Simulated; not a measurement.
# CuO: reading a single point

```
Cu O
1.0
     4.29873    2.14937    2.14937
     2.14937    4.29873    2.14937
     2.14937    2.14937    4.29873
Cu O
2 2
Direct
  0.00000 0.00000 0.00000
  0.50000 0.50000 0.50000
  0.25000 0.25000 0.25000
  0.75000 0.75000 0.75000
```

Level: PBE, with U_eff = 3.51 eV on Cu d (all-electron-ortho-atomic projectors), collinear spin; 420 eV; 7×7×7 Γ-centred mesh; gaussian occupations (width 0.0192 eV); the program, fixed geometry.

No atom carries over 0.3 μB, and the net moment is 0.93 μB a cell; the state need not be the lowest.

At the Fermi level: It is a metal, with about 3.4 states/eV a cell as the mean within 0.25 eV of the Fermi level, mostly O p (51 %) and Cu d (46 %).
Charges: Bader charges in e: Cu +1.00, O -1.00. In the mean Cu gives up most and O takes most.
Stress: The pressure is -4.1 GPa (compression positive), so with the atoms held at these fractions the cell would first shrink.
Contacts: Cu–O at 2.15 Å: least valence density 0.41 e/Å³ and ELF 0.15 there. Both are smooth PAW fields, read partly inside the augmentation spheres.

Origin: a known structure type with other elements, at an estimated volume, so it need not be a known compound. Caveats: the k mesh is coarse if the cell is a metal.

The run behind this (4 atoms in its input) took 44 s of wall time on one thread (processor not recorded). The program was a development build.
